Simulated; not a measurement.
# Structure search: one Zr2ZnN candidate

All numbers below come from an electronic-structure code, DFT PBE, scalar-relativistic, plane waves, PAW. Cutoff 420 eV, Gaussian smearing, Γ-centred meshes. Cell and atoms relax first on a coarse mesh and then on a finer one. In between, the cell is made exact in the group found at 0.06 Å. In metals the finer mesh still leaves noise of several meV/atom or more. The steps can't lower the symmetry of their start. No spin polarisation in the relaxation; trial moments died out in a coarse test.

The cell of Zr2ZnN is invented: random cell by space group and Wyckoff sites (Fd-3m, No. 227). Its size is a rough estimate.

```
Zr Zn N
1.0
     0.00000    3.83321    3.83321
     3.83321    0.00000    3.83321
     3.83321    3.83321    0.00000
Zr Zn N
4 2 2
Direct
  0.12500 0.12500 0.12500
  0.12500 0.12500 0.62500
  0.12500 0.62500 0.12500
  0.62500 0.12500 0.12500
  0.75000 0.75000 0.75000
  0.50000 0.50000 0.50000
  0.00000 0.00000 0.00000
  0.25000 0.25000 0.25000
```

Energies over the elements count from the elements' standard structures at the same level (N₂ as a molecule), with no fitted energy shifts.

Problem. Which structure results?

Solution. The symmetry stays Fd-3m (No. 227). The volume per atom grows by 82.2 %, from 14.1 to 25.7 Å³. The shortest distance goes from 1.66 Å (Zr–N) to 2.03 Å (Zr–N). The energy falls by about 3.2 eV/atom (the start's value is from the coarse mesh). Conventional cell: a = 9.364 Å. Around Zr lie 2 N at 2.03 Å, 6 Zr at 3.31 Å and 6 Zn at 3.88 Å; Zn has 12 Zr at 3.88 Å, 4 N at 4.05 Å and 4 Zn at 4.05 Å; N is surrounded by 4 Zr at 2.03 Å, 4 Zn at 4.05 Å and 4 N at 4.05 Å.

```
CELL_PARAMETERS angstrom
0.00000 4.68212 4.68212
4.68212 0.00000 4.68212
4.68212 4.68212 0.00000
ATOMIC_POSITIONS crystal
Zr 0.12500 0.12500 0.12500
Zr 0.12500 0.12500 0.62500
Zr 0.12500 0.62500 0.12500
Zr 0.62500 0.12500 0.12500
Zn 0.75000 0.75000 0.75000
Zn 0.50000 0.50000 0.50000
N 0.00000 0.00000 0.00000
N 0.25000 0.25000 0.25000
```

Problem. How does it come out in energy, and is it a metal?

Solution. The energy over the elements is +0.13 eV/atom and the gap on the 8×8×8 mesh of the 8-atom cell is 0 eV (a metal).

A positive value: parting into the elements would lower its energy.

The last run used Gaussian smearing of 0.10 eV. A structure relaxed within its symmetry needn't be a true minimum. Another cell of Zr2ZnN relaxed alike, in P4/mmm, lies 28 meV/atom lower, so this cell isn't the stable form at this level.

Wall time of the runs, where recorded: PBE single point (2 runs, 8 atoms), 15 to 60 s each; PBE cell relaxation (3 runs, 4 to 8 atoms), 2 to 6.9 min each. They ran on one thread of Intel Xeon at 2.5 GHz (Skylake/Cascade Lake). Launch command: `dft run input.yaml --threads 1 --pin off --max-ram 2560MiB --backend cpu --events-out ev --progress --plain --runs-dir out`. This isn't a like-for-like benchmark. The hosts were shared, and the program was a development build.
